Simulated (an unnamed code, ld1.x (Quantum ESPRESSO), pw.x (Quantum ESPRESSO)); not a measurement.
# Mg (Z = 12): does the TM potential hold in the solid?

magnesium, norm-conserving Troullier–Martins (Kleinman–Bylander form), made with ld1.x (Quantum ESPRESSO) 7.5 (PBEsol, scalar-relativistic). Core [Ne], reference 3s2 3p0. Waves: 3p (bound, empty): rc 2.85 bohr; 3d channel at 0.2 Ry: rc 2.80 bohr; 3s (bound): rc 2.85 bohr. Local part: the s channel. Core correction: Bessel-smoothed model core inside 1.60 bohr.

Atomic tests: cutoffs needed: 6 Ry and 15 Ry (the cutoffs (Ry, on a coarse ladder) from which the occupation-weighted sum of valence levels, in a spherical-Bessel basis at the reference potential, stays within 10 and 1 mRy of its value at 400 Ry); ghost test: no extra level below or beside the all-electron valence levels (p, d, s, f tested) (spherical-Bessel basis up to 400 Ry, 20 bohr box); largest excitation error: -24 meV (all-electron minus pseudo) for 3s0 3p2, out of 5 test configurations.

Crystal test: bcc Mg in pw.x 7.5, no spin, 13³ k-points, Fermi–Dirac smearing 0.01 Ry, cutoffs 50/200 Ry. The reference is all-electron LAPW (unnamed code) with the same functional, mesh and smearing; V0 and B0 come from Birch–Murnaghan fits to the pressures at five volumes. Errors are pseudo minus all-electron; Δ is the rms difference of the E(V) curves that follow from these fits, minima aligned, over ±6 % about the mean V0. Mesh and smearing are coarse, so the numbers serve the comparison and aren't converged zero-temperature values; the lattice is a test structure that the element need not adopt.

```json
{"V (Å³/atom)": "21.324", "P all-electron (GPa)": "2.25", "P pseudo (GPa)": "0.91"}
{"V (Å³/atom)": "21.885", "P all-electron (GPa)": "1.14", "P pseudo (GPa)": "-0.11"}
{"V (Å³/atom)": "22.446", "P all-electron (GPa)": "0.16", "P pseudo (GPa)": "-1.00"}
{"V (Å³/atom)": "23.007", "P all-electron (GPa)": "-0.70", "P pseudo (GPa)": "-1.79"}
{"V (Å³/atom)": "23.568", "P all-electron (GPa)": "-1.46", "P pseudo (GPa)": "-2.48"}
```

All-electron: a0 = 3.559 Å (V0 = 22.55 Å³/atom), B0 = 36.1 GPa.

Pseudopotential: mean pressure error (GPa): -1.17; a0 (Å): 3.521; a0 error (%): -1.08; B0 error (%): +4.2; Δ (meV/atom): 5.8. This is a poor potential for the solid.

Question: At the middle volume, how do free energy and pressure move when the wave cutoff is lowered (ecutrho kept at four times it)?

Answer:

```json
{"cutoff (Ry)": "22", "shift of F (meV/atom)": "+0.6", "shift of P (GPa)": "-0.01"}
{"cutoff (Ry)": "30", "shift of F (meV/atom)": "+0.2", "shift of P (GPa)": "-0.01"}
{"cutoff (Ry)": "40", "shift of F (meV/atom)": "+0.0", "shift of P (GPa)": "-0.00"}
```

Input at the middle volume:

```
&control
  calculation='scf', prefix='x', pseudo_dir='./', outdir='./tmp', tstress=.true., disk_io='low'
/
&system
  ibrav=0, nat=1, ntyp=1, ecutwfc=50, ecutrho=200, nbnd=8,
  occupations='smearing', smearing='fd', degauss=0.01
/
&electrons
  conv_thr=1e-09, mixing_beta=0.4, electron_maxstep=70
/
ATOMIC_SPECIES
Mg 1.0 Mg.UPF
CELL_PARAMETERS angstrom
  -1.77702276 1.77702276 1.77702276
  1.77702276 -1.77702276 1.77702276
  1.77702276 1.77702276 -1.77702276
ATOMIC_POSITIONS crystal
Mg 0.0000 0.0000 0.0000
K_POINTS automatic
13 13 13 0 0 0
```

```bash
pw.x < Mg.scf.in > Mg.scf.out
```

Lines of the output:

```
Message from routine setup:
     using ibrav=0 with symmetry is DISCOURAGED, use correct ibrav instead
     lattice parameter (alat)  =       5.8164  a.u.
     unit-cell volume          =     151.4731 (a.u.)^3
     number of electrons       =         2.00
     number of Kohn-Sham states=            8
     kinetic-energy cutoff     =      50.0000  Ry
     charge density cutoff     =     200.0000  Ry
     scf convergence threshold =      1.0E-09
     Exchange-correlation= PBESOL
     number of k points=    84  Fermi-Dirac smearing, width (Ry)=  0.0100
     iteration #  1     ecut=    50.00 Ry     beta= 0.40
     total energy              =      -4.92569827 Ry
     estimated scf accuracy    <       0.00517887 Ry
     iteration #  2     ecut=    50.00 Ry     beta= 0.40
     total energy              =      -4.92496850 Ry
     estimated scf accuracy    <       0.00172852 Ry
     iteration #  3     ecut=    50.00 Ry     beta= 0.40
     total energy              =      -4.92501361 Ry
     estimated scf accuracy    <       0.00000020 Ry
     iteration #  4     ecut=    50.00 Ry     beta= 0.40
     c_bands:  1 eigenvalues not converged
     total energy              =      -4.92501418 Ry
     estimated scf accuracy    <       0.00000018 Ry
     iteration #  5     ecut=    50.00 Ry     beta= 0.40
     total energy              =      -4.92501418 Ry
     estimated scf accuracy    <       0.00000004 Ry
     iteration #  6     ecut=    50.00 Ry     beta= 0.40
     the Fermi energy is     3.7100 ev
!    total energy              =      -4.92501418 Ry
     estimated scf accuracy    <          9.1E-12 Ry
     smearing contrib. (-TS)   =      -0.00213902 Ry
     The total energy is F=E-TS. E is the sum of the following terms:
     one-electron contribution =       1.32019574 Ry
     hartree contribution      =       0.00446614 Ry
     xc contribution           =      -4.08009217 Ry
     ewald contribution        =      -2.16744486 Ry
     convergence has been achieved in   6 iterations
          total   stress  (Ry/bohr**3)                   (kbar)     P=      -10.02
```

The run at the middle volume (84 k-points, 6 iterations) took about 5.7 s on one core of a shared host (Neoverse-V2, 96 threads, 742 GiB, load 20).
